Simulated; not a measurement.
Method: PBE, no spin polarisation; PAW, plane waves to 420 eV, 5×5×5 Γ-centred mesh, fermi-dirac occupations (width 0.0303 eV), atoms fixed.

Computed maps in the lattice plane spanned by a (left to right, 5.59 Å, 17 points from zero) and b (bottom to top, 5.59 Å, 17 points from zero), 78° apart, at height 0.750 along c. The fields are smooth PAW ones with compensation charges, not the true ones near nuclei.

Valence density. Digits on a logarithmic scale: 0 up to 0.03 e/Å³, each further digit a factor of 1.6, 9 from 1.3 e/Å³ up:
```
45666654349999733
46799865336999533
56999986433565323
56999997532222123
46899997543210113
35689987543211012
24567776554321011
23345555554321112
54333445554322124
99632334444322248
99952223333322259
99962112222221259
99952011122211137
57531100112221113
23322111124553111
23333321248997311
34455432259999522
```

Question: The cell is Na₂CuAs. Which atoms lie within 0.2 Å of this plane, and where (fractions of a and b)?

Answer: As at (0.24, 0.76), Na at (0.69, 0.97), Na at (0.03, 0.31). The whole cell:
```
Cu As Na
1.0
     4.35347    3.50487    0.00000
     4.35347   -3.50487    0.00000
     0.00000    0.00000   -5.32258
Cu As Na
2 2 4
Direct
  0.50000 0.50000 0.00000
  0.50000 0.50000 0.50000
  0.24050 0.75950 0.75000
  0.75950 0.24050 0.25000
  0.68610 0.96850 0.75000
  0.31390 0.03150 0.25000
  0.96850 0.68610 0.25000
  0.03150 0.31390 0.75000
```

Origin: a known structure type with other elements, at an estimated volume, so it need not be a known compound.

Run time: the run behind this (8 atoms in its input) took 91 s on one thread (processor not recorded). The program was a development build.
